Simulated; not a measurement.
Structure: B3SbAs2, ordered on the zincblende lattice (P3m1) with 6 atoms a cell, at its r2SCAN minimum. Space group P3m1 (No. 156), trigonal; conventional cell a = 3.499 Å, c = 8.579 Å, 15.16 Å³ an atom. As is surrounded by 4 B at 2.05–2.13 Å; As is surrounded by 4 B at 2.07–2.13 Å; Sb is surrounded by 4 B at 2.18–2.28 Å; B is surrounded by 4 As at 2.07–2.13 Å; B is surrounded by 3 As at 2.13 Å and 1 Sb at 2.28 Å; B is surrounded by 1 As at 2.05 Å and 3 Sb at 2.18 Å.

```yaml
crystal:
  lattice:
    - [3.49866, 0.00000, 0.00000]
    - [-1.74933, 3.02993, 0.00000]
    - [0.00000, 0.00000, 8.57882]
  atoms:
    - { symbol: As, position: [0.00000, 0.00000, 0.00490] }
    - { symbol: As, position: [0.33333, 0.66667, 0.32497] }
    - { symbol: Sb, position: [0.66667, 0.33333, 0.66855] }
    - { symbol: B, position: [0.33333, 0.66667, 0.08322] }
    - { symbol: B, position: [0.66667, 0.33333, 0.40279] }
    - { symbol: B, position: [0.00000, 0.00000, 0.76557] }
```

3 runs of a PAW code on this cell differ in the functional (and in the settings that go with it). Levels are in eV from each run's valence top; v1 is the last filled band, c1 the first empty one.

Run A, mean stress -1.4 GPa (compression positive):

| point | v4 | v3 | v2 | v1 | c1 | c2 |
| --- | --- | --- | --- | --- | --- | --- |
| Γ | -1.74 | -0.43 | 0.00 | 0.00 | 2.97 | 3.63 |
| M | -4.33 | -4.00 | -3.32 | -2.60 | 2.11 | 2.34 |
| K | -6.53 | -3.81 | -3.65 | -3.18 | 3.14 | 3.37 |
| A | -1.42 | -1.42 | -0.36 | -0.36 | 2.97 | 3.59 |
| L | -4.53 | -3.94 | -2.27 | -2.08 | 2.41 | 2.78 |
| H | -5.81 | -4.57 | -4.54 | -4.06 | 4.93 | 5.22 |

Run B, mean stress -1.3 GPa (compression positive):

| point | v4 | v3 | v2 | v1 | c1 | c2 |
| --- | --- | --- | --- | --- | --- | --- |
| Γ | -1.71 | -0.43 | 0.00 | 0.00 | 2.30 | 2.96 |
| M | -4.26 | -3.94 | -3.28 | -2.56 | 1.43 | 1.67 |
| K | -6.44 | -3.76 | -3.60 | -3.13 | 2.47 | 2.70 |
| A | -1.40 | -1.40 | -0.35 | -0.35 | 2.30 | 2.93 |
| L | -4.48 | -3.88 | -2.24 | -2.05 | 1.73 | 2.11 |
| H | -5.72 | -4.50 | -4.48 | -4.01 | 4.23 | 4.52 |

Run C, mean stress 0.0 GPa (compression positive):

| point | v4 | v3 | v2 | v1 | c1 | c2 |
| --- | --- | --- | --- | --- | --- | --- |
| Γ | -1.68 | -0.42 | 0.00 | 0.00 | 1.74 | 2.36 |
| M | -4.13 | -3.83 | -3.19 | -2.48 | 1.00 | 1.24 |
| K | -6.14 | -3.65 | -3.48 | -3.05 | 2.03 | 2.23 |
| A | -1.39 | -1.39 | -0.36 | -0.36 | 1.74 | 2.33 |
| L | -4.34 | -3.76 | -2.19 | -1.99 | 1.27 | 1.64 |
| H | -5.48 | -4.35 | -4.33 | -3.89 | 3.79 | 4.04 |

Q: Match the runs to r2SCAN, HSE06, PBE0.

A: A is PBE0, B is HSE06, C is r2SCAN. In order of the gap: r2SCAN 0.86, HSE06 1.29, PBE0 1.95 eV. The stress vanishes for r2SCAN, which relaxed the cell.

All values are calculated for a non-magnetic cell, which may be hypothetical.

Spin-orbit coupling is left out, which matters wherever the heavy atoms make up the band edges.

The program warns that its thresholds are loose for a hybrid's stress.

The meshes of the hybrids are coarse, so their gaps aren't converged to the digits shown.

Wall times with 6 atoms in the input: PBE band structure, 8.5 s; r2SCAN single point, 14 s; PBE relaxation, 35 s; r2SCAN relaxation, 47 s; PBE0 single point, 66 s; HSE06 single point, 67 s. They ran on 4 threads of Arm Neoverse V1. Launch command: `dft run input.yaml --threads 4 --pin off --max-ram 6451MiB --backend cpu --events-out ev --progress --plain --runs-dir out`. Each time covers all that its run computed. The hosts were shared with other jobs. The program was a development build.
